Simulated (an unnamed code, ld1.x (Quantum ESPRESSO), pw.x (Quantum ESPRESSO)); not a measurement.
What a changed setting does to a pw.x run (fcc B)

Potential: ultrasoft, ld1.x (Quantum ESPRESSO) 7.5, PBE; core [He], reference 2s1 2p0; waves: 2s (bound): rcut 1.05, rcutus 1.25 bohr; 2s channel at 2.75 Ry: rcut 1.05, rcutus 1.25 bohr; 2p (bound, empty): rcut 1.65, rcutus 1.85 bohr; 2p channel at -0.9 Ry: rcut 1.65, rcutus 1.85 bohr; 3d channel at 0.05 Ry: rcut 1.45, rcutus 1.95 bohr; local part: all-electron potential smoothed inside 1.00 bohr (lloc = -1); core correction: a·sin(br)/r model core inside 0.85 bohr; augmentation: PSQ, inside the norm-conserving radii.

The reference run (k-mesh 18³, cutoffs 40/340 Ry, Fermi–Dirac 0.01 Ry, mixing_beta 0.4, conv_thr 1e-9, no spin) gives 2.33 GPa at 5.898 Å³/atom, where all-electron LAPW gives -0.40 GPa. This run, with its own iteration cap, changes input_dft to sla+noc, a wrong or extreme entry chosen on purpose.

```
&control
  calculation='scf', prefix='x', pseudo_dir='./', outdir='./tmp', tstress=.true., disk_io='none'
/
&system
  ibrav=0, nat=1, ntyp=1, ecutwfc=40, ecutrho=340, nbnd=8,
  occupations='smearing', smearing='fd', degauss=0.01, input_dft='sla+noc'
/
&electrons
  conv_thr=1e-09, mixing_beta=0.4, electron_maxstep=70
/
ATOMIC_SPECIES
B 1.0 B.UPF
CELL_PARAMETERS angstrom
  0.00000000 1.43403007 1.43403007
  1.43403007 0.00000000 1.43403007
  1.43403007 1.43403007 0.00000000
ATOMIC_POSITIONS crystal
B 0.0000 0.0000 0.0000
K_POINTS automatic
18 18 18 0 0 0
```

```bash
pw.x < B.scf.in > B.scf.out
```

**Question.** How does the run end?

**Answer.** It converges in 6 iterations; the free energy moves by +4.67 eV/atom and the pressure by +14.59 GPa. The functional is no longer that of the file, so the result is not meaningful.

```
Exchange-correlation= SLA+NOC
     Message from routine setup:
     using ibrav=0 with symmetry is DISCOURAGED, use correct ibrav instead
     lattice parameter (alat)  =       3.8324  a.u.
     unit-cell volume          =      39.8017 (a.u.)^3
     number of electrons       =         3.00
     number of Kohn-Sham states=            8
     kinetic-energy cutoff     =      40.0000  Ry
     charge density cutoff     =     340.0000  Ry
     scf convergence threshold =      1.0E-09
     Exchange-correlation= SLA+NOC
     number of k points=   195  Fermi-Dirac smearing, width (Ry)=  0.0100
     iteration #  1     ecut=    40.00 Ry     beta= 0.40
     total energy              =      -5.45841902 Ry
     estimated scf accuracy    <       0.02055370 Ry
     iteration #  2     ecut=    40.00 Ry     beta= 0.40
     total energy              =      -5.45791117 Ry
     estimated scf accuracy    <       0.00682394 Ry
     iteration #  3     ecut=    40.00 Ry     beta= 0.40
     total energy              =      -5.45810570 Ry
     estimated scf accuracy    <       0.00001007 Ry
     iteration #  4     ecut=    40.00 Ry     beta= 0.40
     total energy              =      -5.45814640 Ry
     estimated scf accuracy    <       0.00000014 Ry
     iteration #  5     ecut=    40.00 Ry     beta= 0.40
     total energy              =      -5.45814661 Ry
     estimated scf accuracy    <       0.00000003 Ry
     iteration #  6     ecut=    40.00 Ry     beta= 0.40
     the Fermi energy is    16.0012 ev
!    total energy              =      -5.45814662 Ry
     estimated scf accuracy    <          7.9E-11 Ry
     smearing contrib. (-TS)   =      -0.00100623 Ry
     The total energy is F=E-TS. E is the sum of the following terms:
     one-electron contribution =       4.26830800 Ry
     hartree contribution      =       0.02149302 Ry
     xc contribution           =      -2.13348854 Ry
     ewald contribution        =      -7.61345288 Ry
     convergence has been achieved in   6 iterations
          total   stress  (Ry/bohr**3)                   (kbar)     P=      169.19
     Message from routine punch:
     Nothing written, as per user request (disk_io='none')
```

The run took about 2.2 s on one core of a shared host (Neoverse-V2, 96 threads, 742 GiB, load 41).
